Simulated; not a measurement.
Theory: DFT PBE, scalar-relativistic, plane waves, PAW. All cells share a 420 eV cutoff and Γ-centred k meshes spaced at most about 0.3 Å⁻¹ (about 0.25 or finer for metals, 2π included). No spin polarisation in the final relaxations.

These are static total energies at zero pressure.

Two relaxed structures of AlGa3Sb4:

A. Space group P-43m (No. 215), cubic, a = 6.216 Å. Around Al lie 4 Sb at 2.69 Å; Ga is surrounded by 4 Sb at 2.69 Å; Sb is surrounded by 3 Ga at 2.69 Å and 1 Al at 2.69 Å.

B. Space group P3m1 (No. 156), trigonal, a = 4.382 Å, c = 14.442 Å. Around Al lie 4 Sb at 2.69–2.71 Å; Ga on its first site is surrounded by 4 Sb at 2.69–2.70 Å; Ga on its second site is surrounded by 4 Sb at 2.69–2.70 Å; Ga on its third site has 4 Sb at 2.69–2.70 Å; Sb on its first site has 3 Al at 2.69 Å and 1 Ga at 2.70 Å; 3 more sites not described.

Task: Which is lower in energy, and by how much?

Result: A is lower, by 10 meV/atom. A has Al and Ga ordered on zinc blende sites, space group P-43m (No. 215), 30.0 Å³/atom and a gap of 0.05 eV on its mesh; B has Al and Ga ordered on wurtzite sites, space group P3m1 (No. 156), 30.0 Å³/atom and no gap. Both come from invented guesses.

These runs have no spin–orbit coupling, which can matter for Sb. The zero gap of P3m1 may come from the functional, which often closes small gaps. Cells relaxed within their symmetry can be saddle points.

The zinc blende arrangement lies below the wurtzite one by 10 meV/atom, in line with the structure that both AlSb and GaSb adopt. Bond lengths and volume per atom are practically the same, so the preference can hardly come from bond strain. It more likely reflects stacking: wurtzite has eclipsed bonds along its axis, which pay off mainly in strongly ionic compounds, whereas the small electronegativity difference here favours the staggered bonds of zinc blende. The cation order changes as well, from Al spread evenly among the Sb tetrahedra to Al gathered in layers, so the energy difference is not a pure stacking energy, though the similar size and valence of Al and Ga suggest a small share for ordering.

The gap of 0.05 eV in the cubic phase is far too small for a compound between two well-established semiconductors, probably because PBE places the cation-s-like conduction-band edge too low. The comparison leaves open whether either ordered form would survive against a random alloy.

Of two of the runs behind this (PBE cell relaxation; inputs of 8 atoms), the shorter took 67 s of wall time and the longer 4.2 min, on one thread of Intel Xeon 6975P-C (Granite Rapids). Launch command: `dft run input.yaml --threads 1 --pin off --max-ram 2560MiB --backend cpu --events-out ev --progress --plain --runs-dir out`. The hosts were shared, so the times are rough. The program was a development build.
